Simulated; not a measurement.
**rocksalt-structured FrCl**

Computed with an electronic-structure code (plane waves, PAW, 600 eV cutoff): PBE, scalar-relativistic, no spin polarisation, Γ-centred 6×6×6 mesh, 0.05 eV Gaussian smearing; PAW files: the program's generated set soft_2.

```xyz
2
Lattice="0.0000 3.6143 3.6143 3.6143 0.0000 3.6143 3.6143 3.6143 0.0000" Properties=species:S:1:pos:R:3 pbc="T T T"
Fr    3.6143    3.6143    3.6143
Cl    0.0000    0.0000    0.0000
```

The cell came from substitution into a structure type; whether the compound takes it is for experiment to say.

The geometry was relaxed with PBE and stays fixed; the gap of the first row includes a band path, the others are on their meshes. A negative pressure means that the level wants a smaller cell.

| level | k-mesh | gap (eV) | P (GPa) | rough cost (core-min) |
| --- | --- | --- | --- | --- |
| PBE | 6×6×6 | 4.22 | 0.0 | – |

(1) And under r²SCAN (6×6×6): gap, pressure?

(2) And under PBEsol (6×6×6): gap, pressure?

(3) Give the gap and the pressure for LDA (6×6×6).

(4) What do the gap and the pressure become under PBE with spin–orbit coupling (6×6×6)?

Answers:

(1) Gap 4.77 eV, pressure -0.4 GPa; cost of the order of 8 core-seconds.

(2) Gap 4.10 eV, pressure -0.9 GPa; cost about 4 core-seconds.

(3) Gap 3.82 eV, pressure -1.8 GPa; cost roughly 3 core-seconds.

(4) Gap 4.11 eV, pressure 0.0 GPa; cost of the order of 25 core-seconds.

**Reading the ladder.**

To first order a pressure P at this geometry moves the equilibrium volume by ΔV/V ≈ P/B0, with B0 = 11.7 GPa from PBE's equation of state: r²SCAN −0.36/11.7 = −3.1 %, about 45.8 Å³/atom; PBEsol −0.91/11.7 = −7.8 %, about 43.5 Å³/atom (from 47.21). These are estimates, not relaxations, and those over 6 % overshoot where the cell shrinks, since it stiffens.

The pressures rise from LDA over PBEsol to PBE. The gradient terms favour an uneven density and so weaken the binding; PBEsol's are smaller than PBE's, and LDA has none.

Spin–orbit coupling narrows the gap on the mesh by 0.11 eV: it mixes and splits the levels near the band edges, and the outer parts move into the gap.

Kohn–Sham gaps of semilocal functionals lie under measured ones, often by a third or more.

Pressures are a third of the stress tensor's trace; costs are rough, on shared cores (Arm Neoverse V2).
